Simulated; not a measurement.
The elements of this relaxed trial crystal are hidden behind letters.

```
lattice vectors (Å)
  -3.1872    3.1872    2.6347
   3.1872   -3.1872    2.6347
   3.1872    3.1872   -2.6347
fractional positions
X 0.5000 0.5000 0.0000
X 0.9107 0.4107 0.8214
X 0.4107 0.5893 0.5000
X 0.5893 0.0893 0.1786
X 0.0893 0.9107 0.5000
Z 0.0000 0.0000 0.0000
```

Method: DFT PBE, scalar-relativistic, plane waves, PAW. Cutoff 420 eV, Γ-centred 8×8×8 mesh (6-atom cell), Gaussian smearing of 0.10 eV, no spin polarisation.

* Space group: I422 (No. 97)
* Conventional cell: a = 6.374 Å, c = 5.269 Å
* Volume per atom: 17.84 Å³
* Density: 14.47 g/cm³
* Energy over the elements: −0.03 eV/atom
* Gap on the 8×8×8 mesh of the 6-atom cell: 0 eV (a metal)

Energies are uncorrected and count from the elements' standard states at the same level.

Q: X is a d-block element of period 6 and Z is a p-block element of period 3. Which elements are they?

A: X = Ta, Z = Si, so the formula is Ta5Si. Density times volume gives a mean mass of 14.47 × 17.84/1.6605 = 155.5 u per atom, and this set has 155.5 u. Ta on a site of symmetry 422 has 2 Si at 2.63 Å and 8 Ta at 2.73 Å; Ta on a site of symmetry 2 has 2 Ta at 2.73 Å, 2 Si at 2.73 Å, 1 Ta at 2.90 Å, 2 Ta at 3.09 Å and 8 Ta at 3.34–3.38 Å; around Si lie 10 Ta at 2.63–2.73 Å. Other sets within the hints have nearly the same mass, so mass alone doesn't settle it; this one was computed.

These runs have no spin–orbit coupling, which can matter for Ta. The cell is a metal run without spin; a magnetic state may lie lower. A structure relaxed within its symmetry needn't be a true minimum. Another cell of the same search, in P4/mmm, lies 173 meV/atom lower, so this cell isn't the stable form at this level.

Timing: 3 of the runs behind this (PBE cell relaxation; inputs of 6 atoms) took 14 to 79 s of wall time each, on one thread of Intel Xeon Platinum 8488C (Sapphire Rapids). Launch command: `dft run input.yaml --threads 1 --pin off --max-ram 2560MiB --backend cpu --events-out ev --progress --plain --runs-dir out`. The hosts were shared with other jobs. The program was a development build.
